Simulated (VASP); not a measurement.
# LiCl: parallel tempering

LiCl, Fm-3m (no. 225), 8 atoms in the cell. PBE, parallel tempering; PAW potentials Cl, Li (PBE set).

Ensemble: parallel tempering; Temperatures (K): 800, 880, 968, 1065; Steps between swap attempts: 5.

## Input

01/INCAR:
```
GGA = PE
PREC = Normal
ENCUT = 260
EDIFF = 1e-05
NELMIN = 4
NELM = 60
ALGO = Normal
LREAL = Auto
LASPH = .TRUE.
ISMEAR = 0
SIGMA = 0.05
ISYM = 0
LWAVE = .FALSE.
LCHARG = .FALSE.
IBRION = 0
NSW = 400
POTIM = 1.0
ISIF = 2
RANDOM_SEED = 544591 0 0
MDALGO = 3
LANGEVIN_GAMMA = 20 20
IMAGES = 4
LTEMPER = .TRUE.
NTEMPER = 5
TEBEG = 800
TEEND = 800
```

02/INCAR:
```
GGA = PE
PREC = Normal
ENCUT = 260
EDIFF = 1e-05
NELMIN = 4
NELM = 60
ALGO = Normal
LREAL = Auto
LASPH = .TRUE.
ISMEAR = 0
SIGMA = 0.05
ISYM = 0
LWAVE = .FALSE.
LCHARG = .FALSE.
IBRION = 0
NSW = 400
POTIM = 1.0
ISIF = 2
RANDOM_SEED = 544592 0 0
MDALGO = 3
LANGEVIN_GAMMA = 20 20
IMAGES = 4
LTEMPER = .TRUE.
NTEMPER = 5
TEBEG = 880
TEEND = 880
```

03/INCAR:
```
GGA = PE
PREC = Normal
ENCUT = 260
EDIFF = 1e-05
NELMIN = 4
NELM = 60
ALGO = Normal
LREAL = Auto
LASPH = .TRUE.
ISMEAR = 0
SIGMA = 0.05
ISYM = 0
LWAVE = .FALSE.
LCHARG = .FALSE.
IBRION = 0
NSW = 400
POTIM = 1.0
ISIF = 2
RANDOM_SEED = 544593 0 0
MDALGO = 3
LANGEVIN_GAMMA = 20 20
IMAGES = 4
LTEMPER = .TRUE.
NTEMPER = 5
TEBEG = 968
TEEND = 968
```

04/INCAR:
```
GGA = PE
PREC = Normal
ENCUT = 260
EDIFF = 1e-05
NELMIN = 4
NELM = 60
ALGO = Normal
LREAL = Auto
LASPH = .TRUE.
ISMEAR = 0
SIGMA = 0.05
ISYM = 0
LWAVE = .FALSE.
LCHARG = .FALSE.
IBRION = 0
NSW = 400
POTIM = 1.0
ISIF = 2
RANDOM_SEED = 544594 0 0
MDALGO = 3
LANGEVIN_GAMMA = 20 20
IMAGES = 4
LTEMPER = .TRUE.
NTEMPER = 5
TEBEG = 1065
TEEND = 1065
```

INCAR:
```
SYSTEM = LiCl
  ALGO = Normal
  EDIFF = 1E-5
  ENCUT = 260
  GGA = PE
  IBRION = 0
  IMAGES = 4
  ISIF = 2
  ISMEAR = 0
  ISYM = 0
  LANGEVIN_GAMMA = 20 20
  LASPH = .True.
  LCHARG = .False.
  LREAL = Auto
  LTEMPER = .True.
  LWAVE = .False.
  MDALGO = 3
  NELM = 60
  NELMIN = 4
  NSW = 400
  NTEMPER = 5
  POTIM = 1.0
  PREC = Normal
  RANDOM_SEED = 544591 0 0
  SIGMA = 0.05
  TEBEG = 800
  TEEND = 800
```

KPOINTS:
```
k-points
0
Monkhorst-Pack
  2 2 2
```

01/POSCAR:
```
LiCl
1.0
    5.1295400000      0.0000000000      0.0000000000
    0.0000000000      5.1295400000      0.0000000000
    0.0000000000      0.0000000000      5.1295400000
Cl Li
4 4
Direct
    0.5000000000      0.0000000000      0.0000000000
    0.5000000000      0.5000000000      0.5000000000
    0.0000000000      0.0000000000      0.5000000000
    0.0000000000      0.5000000000      0.0000000000
    0.0000000000      0.0000000000      0.0000000000
    0.0000000000      0.5000000000      0.5000000000
    0.5000000000      0.0000000000      0.5000000000
    0.5000000000      0.5000000000      0.0000000000
```

02/POSCAR:
```
LiCl
1.0
    5.1295400000      0.0000000000      0.0000000000
    0.0000000000      5.1295400000      0.0000000000
    0.0000000000      0.0000000000      5.1295400000
Cl Li
4 4
Direct
    0.5000000000      0.0000000000      0.0000000000
    0.5000000000      0.5000000000      0.5000000000
    0.0000000000      0.0000000000      0.5000000000
    0.0000000000      0.5000000000      0.0000000000
    0.0000000000      0.0000000000      0.0000000000
    0.0000000000      0.5000000000      0.5000000000
    0.5000000000      0.0000000000      0.5000000000
    0.5000000000      0.5000000000      0.0000000000
```

03/POSCAR:
```
LiCl
1.0
    5.1295400000      0.0000000000      0.0000000000
    0.0000000000      5.1295400000      0.0000000000
    0.0000000000      0.0000000000      5.1295400000
Cl Li
4 4
Direct
    0.5000000000      0.0000000000      0.0000000000
    0.5000000000      0.5000000000      0.5000000000
    0.0000000000      0.0000000000      0.5000000000
    0.0000000000      0.5000000000      0.0000000000
    0.0000000000      0.0000000000      0.0000000000
    0.0000000000      0.5000000000      0.5000000000
    0.5000000000      0.0000000000      0.5000000000
    0.5000000000      0.5000000000      0.0000000000
```

04/POSCAR:
```
LiCl
1.0
    5.1295400000      0.0000000000      0.0000000000
    0.0000000000      5.1295400000      0.0000000000
    0.0000000000      0.0000000000      5.1295400000
Cl Li
4 4
Direct
    0.5000000000      0.0000000000      0.0000000000
    0.5000000000      0.5000000000      0.5000000000
    0.0000000000      0.0000000000      0.5000000000
    0.0000000000      0.5000000000      0.0000000000
    0.0000000000      0.0000000000      0.0000000000
    0.0000000000      0.5000000000      0.5000000000
    0.5000000000      0.0000000000      0.5000000000
    0.5000000000      0.5000000000      0.0000000000
```

Commands:
```
cat potpaw_PBE.64/Cl/POTCAR potpaw_PBE.64/Li/POTCAR > POTCAR
mpirun -np 4 vasp_std > vasp.out
```

## Result

Mean potential energy by target temperature, over all images (they swap their temperatures):

| Target temperature (K) | Mean potential energy (eV/atom) |
|---|---|
| 800 | -3.6113 |
| 880 | -3.6003 |
| 968 | -3.5953 |
| 1065 | -3.5826 |

01/OSZICAR:
```
N       E                     dE             d eps       ncg     rms          rms(c)
DAV:   1     0.125913525902E+03    0.12591E+03   -0.91213E+03   184   0.712E+02
DAV:   2    -0.200930712140E+02   -0.14601E+03   -0.14051E+03   236   0.177E+02
DAV:   3    -0.295705987534E+02   -0.94775E+01   -0.94613E+01   208   0.527E+01
DAV:   4    -0.296864019572E+02   -0.11580E+00   -0.11571E+00   198   0.681E+00
DAV:   5    -0.296885809100E+02   -0.21790E-02   -0.21789E-02   203   0.895E-01    0.574E+00
DAV:   6    -0.294455316581E+02    0.24305E+00   -0.67422E-01   178   0.371E+00    0.444E+00
DAV:   7    -0.294664652218E+02   -0.20934E-01   -0.22808E-01   208   0.232E+00    0.195E+00
DAV:   8    -0.294804820328E+02   -0.14017E-01   -0.17223E-02   178   0.851E-01    0.110E-01
DAV:   9    -0.294811400572E+02   -0.65802E-03   -0.34576E-04   208   0.118E-01    0.599E-02
DAV:  10    -0.294814588900E+02   -0.31883E-03   -0.36329E-04   193   0.132E-01    0.134E-02
DAV:  11    -0.294814577896E+02    0.11004E-05   -0.84469E-06   119   0.140E-02
      1 T=   793. E= -.28661015E+02 F= -.29481458E+02 E0= -.29481458E+02  EK= 0.82044E+00 SP= 0.00E+00 SK= 0.00E+00
[... left out ...]
    399 T=   813. E= -.27838606E+02 F= -.28679829E+02 E0= -.28679829E+02  EK= 0.84122E+00 SP= 0.00E+00 SK= 0.00E+00
[... last step whole ...]
       N       E                     dE             d eps       ncg     rms          rms(c)
DAV:   1    -0.286718206205E+02    0.80159E-02   -0.25118E-02   168   0.131E+00    0.148E-01
DAV:   2    -0.286721860841E+02   -0.36546E-03   -0.39675E-03   193   0.332E-01    0.945E-02
DAV:   3    -0.286721770699E+02    0.90143E-05   -0.45297E-05   198   0.489E-02    0.628E-02
DAV:   4    -0.286721670323E+02    0.10038E-04   -0.32005E-05   192   0.355E-02    0.301E-02
DAV:   5    -0.286721674611E+02   -0.42883E-06   -0.74102E-06    84   0.162E-02
    400 T=   855. E= -.27787585E+02 F= -.28672167E+02 E0= -.28672167E+02  EK= 0.88458E+00 SP= 0.00E+00 SK= 0.00E+00
```

Limits: 400 fs of 8 atoms are too short for converged averages; the cell is only 5.1 Å across, so each atom moves in step with near copies of itself.

VASP 6.6.1 took 622 s on 4 cores (Intel Xeon 6975P-C (Granite Rapids)), a shared host.
